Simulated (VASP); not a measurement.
# CuO (Pm-3m) in VASP: settings compared

One crystal, CuO, is run at these levels: r2SCAN, r2SCAN50; tasks: relaxation of the atoms, single point, relaxation of cell and atoms.

Program: VASP 6.6.1. These are calculated values, not measurements. Logs are shortened: lines on timing, memory, paths and dates and some standing lists are left out, and cuts for length are marked.

### Step 1. The crystal as given

It takes space group Pm-3m (No. 221, cubic). Conventional cell: a = 2.553 Å, b = 2.553 Å, c = 2.553 Å, α = 90.00°, β = 90.00°, γ = 90.00°. Cu (site symmetry m-3m) is surrounded by 8 O at 2.21 Å. O (site symmetry m-3m) has 8 Cu at 2.21 Å as nearest neighbours.

Measurements of this composition are mostly on another form, of space group No. 15.

### Step 2. Relaxation of the atoms, r2SCAN (atoms moved at random, drawn with an rms of 0.1 Å)

The input, INCAR:

```
SYSTEM = CuO
ALGO = Normal ; EDIFF = 1E-7
EDIFFG = -0.01 ; ENCUT = 520
IBRION = 2 ; ISIF = 2
ISMEAR = 0 ; LASPH = .TRUE.
LCHARG = .FALSE. ; LMIXTAU = .TRUE.
LREAL = .FALSE. ; LWAVE = .FALSE.
METAGGA = R2SCAN ; NELM = 60
NSW = 40 ; PREC = Accurate
SIGMA = 0.05
```

The input, KPOINTS:

```
k-points
0
G
  7 7 7
  0 0 0
```

The input, POSCAR:

```
CuO
1.0
    2.5525506100      0.0000000000      0.0000000000
    0.0000000000      2.5525506100      0.0000000000
    0.0000000000      0.0000000000      2.5525506100
Cu O
1 1
Direct
    0.0086640000     -0.0080160000     -0.0018840000
    0.5134400000      0.4938680000      0.4995920000
```

Potentials or basis: VASP PAW PBE potentials, release 64 (Cu, O).

On the command line:

```console
$ cat potpaw_PBE.64/Cu/POTCAR potpaw_PBE.64/O/POTCAR > POTCAR
$ mpirun -np 1 vasp_std > vasp.out
```

OUTCAR:

```text
SYSTEM = CuO
   EDIFF = 1E-7
   EDIFFG = -0.01
   ENCUT = 520
   IBRION = 2
   ISIF = 2
   ISMEAR = 0
   LASPH = .TRUE.
   LREAL = .FALSE.
   METAGGA = R2SCAN
   NELM = 60
   NSW = 40
   PREC = Accurate

 ion  position               nearest neighbor table
   1  0.009  0.992  0.998-   2 2.20   2 2.20   2 2.20   2 2.21   2 2.21   2 2.22   2 2.22   2 2.22

   2  0.513  0.494  0.500-   1 2.20   1 2.20   1 2.20   1 2.21   1 2.21   1 2.22   1 2.22   1 2.22

  LATTYP: Found a simple cubic cell.
 ALAT       =     2.5525506100

  Lattice vectors:

 A1 = (   2.5525506100,   0.0000000000,   0.0000000000)
 A2 = (   0.0000000000,   2.5525506100,   0.0000000000)
 A3 = (   0.0000000000,   0.0000000000,   2.5525506100)

Analysis of symmetry for initial positions (statically):
=====================================================================
 Subroutine PRICEL returns:
 Original cell was already a primitive cell.

 Routine SETGRP: Setting up the symmetry group for a
 simple cubic supercell.

 Subroutine GETGRP returns: Found  1 space group operations
 (whereof  1 operations were pure point group operations)
 out of a pool of 48 trial point group operations.

The static configuration has the point symmetry C_1 .

Analysis of symmetry for dynamics (positions and initial velocities):
=====================================================================
 Subroutine PRICEL returns:
 Original cell was already a primitive cell.

 Routine SETGRP: Setting up the symmetry group for a
 simple cubic supercell.

 Subroutine GETGRP returns: Found  1 space group operations
 (whereof  1 operations were pure point group operations)
 out of a pool of 48 trial point group operations.

The dynamic configuration has the point symmetry C_1 .

 Subroutine INISYM returns: Found  1 space group operations
 (whereof  1 operations are pure point group operations),
 and found     1 'primitive' translations

----------------------------------------------------------------------------------------

                                     Primitive cell

  volume of cell :      16.6312

  direct lattice vectors                    reciprocal lattice vectors
     2.552550610  0.000000000  0.000000000     0.391765004  0.000000000  0.000000000
     0.000000000  2.552550610  0.000000000     0.000000000  0.391765004  0.000000000
[... 107 lines left out ...]
  Fermi-wavevector in a.u.,A,eV,Ry     =   1.649112  3.116370 37.001994  2.719570
  Thomas-Fermi vector in A             =   2.738287
   LORBIT       =      0    0 simple, 1 ext, 2 COOP (PROOUT), +10 PAW based schemes
   METAGGA = R2SCAN    functional components
   LHFCALC =     F    Hartree Fock is set to
   AEXX    =    0.0000 exact exchange contribution
   IVDW    =     0    specifies the selected vdW correction
   LEPSILON=     F    determine dielectric tensor
   LRPA    =     F    only Hartree local field effects (RPA)
 conjugate gradient relaxation of ions
 non-spin polarized calculation
 Gauss-broadening in eV      SIGMA  =   0.05
  energy-cutoff  :      520.00
  volume of cell :       16.63
 maximum number of plane-waves:       461
   NGX =  9   NGY =  9   NGZ =  9

--------------------------------------- Ionic step        1  -------------------------------------------

 number of electron      17.0000002 magnetization

 Free energy of the ion-electron system (eV)
  ---------------------------------------------------
  ext. energy  EPLUGINS =         0.00000000
  ---------------------------------------------------
  free energy    TOTEN  =       -16.91034172 eV

  energy without entropy =      -16.91006600  energy(sigma->0) =      -16.91020386

------------------------ aborting loop because EDIFF is reached ----------------------------------------

  FORCE on cell =-STRESS in cart. coord.  units (eV):
  Direction    XX          YY          ZZ          XY          YZ          ZX
  --------------------------------------------------------------------------------------
  -------------------------------------------------------------------------------------
  Total        1.3210614      1.3207612      1.3031063      0.0005896      0.0000325      0.0005855
  in kB      127.2654428    127.2365206    125.5357292      0.0567952      0.0031295      0.0564091
  external PRESSURE =     126.6792309 kB  Pullay stress =       0.0000000 kB
[... 59 lines left out ...]
--------------------------------------- Ionic step        3  -------------------------------------------

 number of electron      17.0000003 magnetization

 Free energy of the ion-electron system (eV)
  ---------------------------------------------------
  ext. energy  EPLUGINS =         0.00000000
  ---------------------------------------------------
  free energy    TOTEN  =       -16.91058055 eV

  energy without entropy =      -16.91030484  energy(sigma->0) =      -16.91044270

 E-fermi :   7.4304     XC(G=0): -14.1188

 val. band max:        7.2947996082   @ k =  -0.1429   0.2857   0.0000
 cond. band min:       7.5119657597   @ k =   0.1429  -0.4286  -0.2857
 fundamental gap:      0.2171661515
 Fermi energy:         7.4303647110

 k-point     1 :       0.0000    0.0000    0.0000
  band No.  band energies     occupation
      1     -13.7315      2.00000
      2       3.6650      2.00000
      3       3.6662      2.00000
      4       5.2278      2.00000
      5       5.2279      2.00000
      6       5.2281      2.00000
      7       5.6317      2.00000
      8       5.6320      2.00000
      9       5.6321      2.00000
     10       9.2692      0.00000
     11      24.4645      0.00000
     12      24.4646      0.00000
[... 331 lines left out ...]
 k-point    24 :      -0.1429    0.0000    0.2857
  band No.  band energies     occupation
      1     -12.7521      2.00000
      2       0.8170      2.00000
      3       3.1567      2.00000
      4       4.0160      2.00000
      5       4.1700      2.00000
      6       5.5276      2.00000
      7       5.5320      2.00000
      8       6.4920      2.00000
      9       7.2947      1.99988
     10      13.3381      0.00000
     11      20.6190      0.00000
     12      23.9169      0.00000

 [... further k-points ...]

------------------------ aborting loop because EDIFF is reached ----------------------------------------

  FORCE on cell =-STRESS in cart. coord.  units (eV):
  Direction    XX          YY          ZZ          XY          YZ          ZX
  --------------------------------------------------------------------------------------
  -------------------------------------------------------------------------------------
  Total        1.3226093      1.3136622      1.2983997     -0.0000657     -0.0001224      0.0000109
  in kB      127.4145624    126.5526400    125.0823112     -0.0063326     -0.0117909      0.0010533
  external PRESSURE =     126.3498379 kB  Pullay stress =       0.0000000 kB
[... 17 lines left out ...]
  FREE ENERGIE OF THE ION-ELECTRON SYSTEM (eV)
  ---------------------------------------------------
  free  energy   TOTEN  =       -16.9105805540 eV

  energy  without entropy=      -16.9103048374  energy(sigma->0) =      -16.91044270

 reached required accuracy - stopping structural energy minimisation
```

Wall time 4 min (1 thread of Intel Xeon Platinum 8259CL at 2.50GHz (Skylake/Cascade Lake), shared host); peak memory 0.16 GiB.

What came out:

| Quantity | Value |
| --- | --- |
| Free energy | -16.9106 eV |
| Energy gained by relaxing | 0.1 meV/atom |
| Ionic steps | 3 |
| Pressure after relaxing | 12.6 GPa |
| Band gap on the k mesh | none (metal or under the smearing width) |

Step by step:
```csv
step,energy change (eV),largest force (eV/Å),pressure (GPa)
1,0.0000,0.0355,12.67
2,-0.0001,0.0264,12.66
3,-0.0002,0.0012,12.63
```

Final structure:
```
Cu O
1.0
     2.55255    0.00000    0.00000
     0.00000    2.55255    0.00000
     0.00000    0.00000    2.55255
Cu O
1 1
Cartesian
  0.0280 2.5347 2.5495
  1.3047 1.2580 1.2735
```

Caveat: the PAW data sets were made with another functional, which shifts forces and pressure a little; an odd number of electrons without spin polarisation forces a metal; a magnetic or distorted state may lie lower; the run has no spin polarisation; semilocal functionals often make such compounds metallic where correlation or magnetic order opens a gap, which also shifts bond lengths.

### Step 3. Single point, r2SCAN

The input, INCAR:

```
SYSTEM = CuO
PREC = Accurate ; ENCUT = 520
EDIFF = 1E-6 ; ISMEAR = -1
SIGMA = 0.05 ; LREAL = .FALSE.
LASPH = .TRUE. ; NELM = 60
ALGO = Normal ; ISIF = 2
LWAVE = .FALSE. ; LCHARG = .TRUE.
METAGGA = R2SCAN ; LMIXTAU = .TRUE.
LELF = .TRUE. ; LVHAR = .TRUE.
```

The input, KPOINTS:

```
Automatic mesh
0
G
  10 10 10
  0 0 0
```

The input, POSCAR:

```
CuO
1.0
    2.5525506100      0.0000000000      0.0000000000
    0.0000000000      2.5525506100      0.0000000000
    0.0000000000      0.0000000000      2.5525506100
Cu O
1 1
Direct
    0.0000000000      0.0000000000      0.0000000000
    0.5000000000      0.5000000000      0.5000000000
```

Potentials or basis: VASP PAW PBE potentials, release 64 (Cu, O).

On the command line:

```console
$ cat potpaw_PBE.64/Cu/POTCAR potpaw_PBE.64/O/POTCAR > POTCAR
$ mpirun -np 1 vasp_std > vasp.out
```

It took 42 s on 1 thread of Intel Xeon Platinum 8259CL at 2.50GHz (Skylake/Cascade Lake), shared host; peak memory 0.13 GiB.

The run converged. Its results:

```
Free energy            : -16.9021 eV
Pressure               : 13.0 GPa
Band gap on the k mesh : none (metal or under the smearing width)
```

Levels at points of the mesh, in eV from the Fermi level:
```
           k point  band 6  band 7  band 8  band 9  band 10  band 11  band 12
(0.00, 0.00, 0.00)   -2.19   -1.77   -1.77   -1.77     1.85    17.05    17.05
(0.50, 0.00, 0.00)   -1.70   -1.32    0.48    0.48     7.76     9.48    18.79
(0.50, 0.50, 0.00)   -2.29   -2.27   -1.36   -1.11     6.16    13.09    13.09
(0.50, 0.50, 0.50)   -1.32    0.38    0.38    0.38     7.85     7.85     7.85
```

Caveat: the PAW data sets were made with another functional, which shifts forces and pressure a little; an odd number of electrons without spin polarisation forces a metal; a magnetic or distorted state may lie lower; the run has no spin polarisation; semilocal functionals often make such compounds metallic where correlation or magnetic order opens a gap, which also shifts bond lengths. With open d or f shells a metallic result of r2SCAN can be an artefact of self-interaction; +U or a hybrid may open a gap.

### Step 4. Relaxation of cell and atoms, r2SCAN50

POSCAR is that of step 3.

The input, INCAR.step1:

```
PREC = Accurate ; ENCUT = 600
EDIFF = 1E-5 ; ISMEAR = 0
SIGMA = 0.05 ; LREAL = F
LASPH = T ; NELM = 60
ALGO = Normal ; LWAVE = T
LCHARG = F ; GGA = PE
```

The input, INCAR.step2:

```
PREC = Accurate ; ENCUT = 600
EDIFF = 1E-6 ; ISMEAR = 0
SIGMA = 0.05 ; LREAL = F
LASPH = T ; NELM = 60
ALGO = Normal ; ISIF = 3
LWAVE = F ; LCHARG = F
METAGGA = R2SCAN ; LHFCALC = T
AEXX = 0.5 ; LMIXTAU = T
PRECFOCK = Fast ; IBRION = 2
NSW = 40 ; EDIFFG = -0.01
ISTART = 1
```

The input, KPOINTS:

```
regular mesh
0
Gamma
  5 5 5
```

On the command line:

```console
$ cat potpaw_PBE.64/Cu/POTCAR potpaw_PBE.64/O/POTCAR > POTCAR
$ cp INCAR.step1 INCAR
$ mpirun -np 1 vasp_std > vasp.out
$ cp INCAR.step2 INCAR
$ mpirun -np 1 vasp_std > vasp.out
```

It took 7.2 min on 1 thread of Intel Xeon Platinum 8259CL at 2.50GHz (Skylake/Cascade Lake), shared host; peak memory 0.13 GiB.

The run converged. Its results:

```
Free energy                            : -17.5501 eV
Relaxed volume                         : 8.54 Å³/atom
Relaxed cell                           : a = 2.575 Å, b = 2.575 Å, c = 2.575 Å, α = 90.00°, β = 90.00°, γ = 90.00°
Space group after relaxing (to 0.05 Å) : Pm-3m (No. 221)
Energy gained by relaxing              : 4.0 meV/atom
Ionic steps                            : 3
Pressure after relaxing                : 0.1 GPa
Band gap on the k mesh                 : none (metal or under the smearing width)
```

Step by step:
```
step  energy change (eV)  largest force (eV/Å)  pressure (GPa)  volume (Å³)
   1              0.0000                0.0000            5.97        16.63
   2             -0.0042                0.0000           -4.15        17.39
   3             -0.0080                0.0000            0.14        17.08
```

Final structure:
```yaml
crystal:
  lattice:
    - [2.57510, 0.00000, 0.00000]
    - [0.00000, 2.57510, 0.00000]
    - [0.00000, 0.00000, 2.57510]
  atoms:
    - { symbol: Cu, position: [0.00000, 0.00000, 0.00000] }
    - { symbol: O, position: [0.50000, 0.50000, 0.50000] }
```

Levels at points of the mesh, in eV from the Fermi level:
```tsv
k point	band 6	band 7	band 8	band 9	band 10	band 11	band 12
(0.00, 0.00, 0.00)	-3.14	-2.79	-2.79	-2.78	5.86	21.32	21.32
```

Caveat: the k mesh is coarse (spacing up to 0.49 Å⁻¹), so the values aren't converged, least of all with exact exchange; the PAW data sets were made with another functional, which shifts forces and pressure a little; an odd number of electrons without spin polarisation forces a metal; a magnetic or distorted state may lie lower; the run has no spin polarisation.

### Step 5. Overview

```csv
task,level,cell,k mesh,cutoff (eV),smearing,grid for exact exchange (PRECFOCK),exchange at q = 0,mesh quality,gap on the mesh (eV),pressure (GPa)
relaxation of the atoms,r2SCAN,"atoms relaxed from: atoms moved at random, drawn with an rms of 0.1 Å",7 × 7 × 7,520,gaussian 0.05 eV,-,-,not flagged,none,12.6
single point,r2SCAN,as given,10 × 10 × 10,520,fermi-dirac 0.05 eV,-,-,not flagged,none,13.0
relaxation of cell and atoms,r2SCAN50,relaxed,5 × 5 × 5,600,gaussian 0.05 eV,Fast,default,coarse,none,0.1
```

Alike in all rows: potentials or basis VASP PAW PBE potentials, release 64 (Cu, O); no spin polarisation.

Caveats: some runs use coarse meshes; the PAW data sets were made with another functional, which shifts forces and pressure a little; an odd number of electrons without spin polarisation forces a metal; a magnetic or distorted state may lie lower; the run has no spin polarisation; semilocal functionals often make such compounds metallic where correlation or magnetic order opens a gap, which also shifts bond lengths (some runs).

Absolute energies hang on the potentials; compare differences alone.
